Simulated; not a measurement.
Computed with DFT PBE, scalar-relativistic, plane waves, PAW. All cells share a 420 eV cutoff and Γ-centred k meshes spaced at most about 0.3 Å⁻¹ (about 0.25 or finer for metals, 2π included). No spin polarisation.

Temperature and zero-point effects are left out.

Two forms of HfB5C2 were relaxed alike.

1.

Space group Cm (No. 8). a = 8.929 Å, b = 3.101 Å, c = 6.290 Å, α = 90.00°, β = 121.28°, γ = 90.00°
```tsv
atom	site	symmetry	x	y	z
Hf	2a	m	0.4758	0.5000	0.9518
B	2a	m	0.9535	0.5000	0.4447
B	2a	m	0.2028	0.5000	0.9587
B	2a	m	0.8079	0.5000	0.0897
B	2a	m	0.2044	0.5000	0.4918
B	2a	m	0.8173	0.5000	0.5808
C	2a	m	0.0235	0.5000	0.7190
C	2a	m	0.0168	0.5000	0.2636
```

2.

Space group P4mm (No. 99). a = 2.880 Å, b = 2.880 Å, c = 7.768 Å, α = 90.00°, β = 90.00°, γ = 90.00°
| atom | site | symmetry | x | y | z |
| --- | --- | --- | --- | --- | --- |
| Hf | 1b | 4mm | 0.5000 | 0.5000 | 0.6762 |
| B | 1a | 4mm | 0.0000 | 0.0000 | 0.8524 |
| B | 2c | 2mm. | 0.5000 | 0.0000 | 0.4100 |
| B | 2c | 2mm. | 0.5000 | 0.0000 | 0.9848 |
| C | 1b | 4mm | 0.5000 | 0.5000 | 0.1007 |
| C | 1b | 4mm | 0.5000 | 0.5000 | 0.2937 |

Question: Which form is favoured at zero pressure, and by what margin per atom?

Answer: Cell 1 is lower, by 40 meV/atom. Cell 1 has space group Cm (No. 8), 9.3 Å³/atom and no gap on its mesh; cell 2 has space group P4mm (No. 99), 8.1 Å³/atom and no gap. Counting B or Hf atoms around C (for each partner element, those within 1.25 times its shortest distance or 1.15 times the sum of covalent radii, where it is the nearest in units of that sum or under 1.3; a slash parts the counts of unlike sites), cell 1 has C 5 and cell 2 has C 4/5. Cell 1 holds B–B chains (shortest 1.77 Å); cell 2 holds B–B nets (shortest 1.77 Å) and C–C pairs (shortest 1.50 Å). The lower one is the more open, so pressure narrows the difference. Even the lower one lies +0.19 eV/atom against the reference forms of the elements (uncorrected), so neither is stable at this level. In cell 1, around Hf lie 4 C at 2.32–2.37 Å, 9 B at 2.46–2.64 Å and 2 Hf at 3.10 Å; B on its first site is surrounded by 2 C at 1.50–1.51 Å and 2 B at 1.81–1.91 Å; around C on its first site lie 3 B at 1.50–1.58 Å and 2 Hf at 2.32 Å; 5 more sites not described. In cell 2, Hf is surrounded by 8 B at 2.45–2.52 Å, 4 B at 2.80 Å and 4 Hf at 2.88 Å; B on a site of symmetry 4mm is surrounded by 4 B at 1.77 Å and 4 Hf at 2.45 Å; C on its first site is surrounded by 1 C at 1.50 Å and 4 B at 1.70 Å; 3 more sites not described. Origin: cell 1, invented, then shaken at random and relaxed again; cell 2, invented. The lowest form computed isn't among them: it has space group Cm (No. 8), 8.0 Å³/atom and lies 8 meV/atom below the best shown.

These runs have no spin–orbit coupling, which can matter for Hf. Cells relaxed within their symmetry can be saddle points. Some types were kept out of the candidates beforehand, so the set may lack a known form.
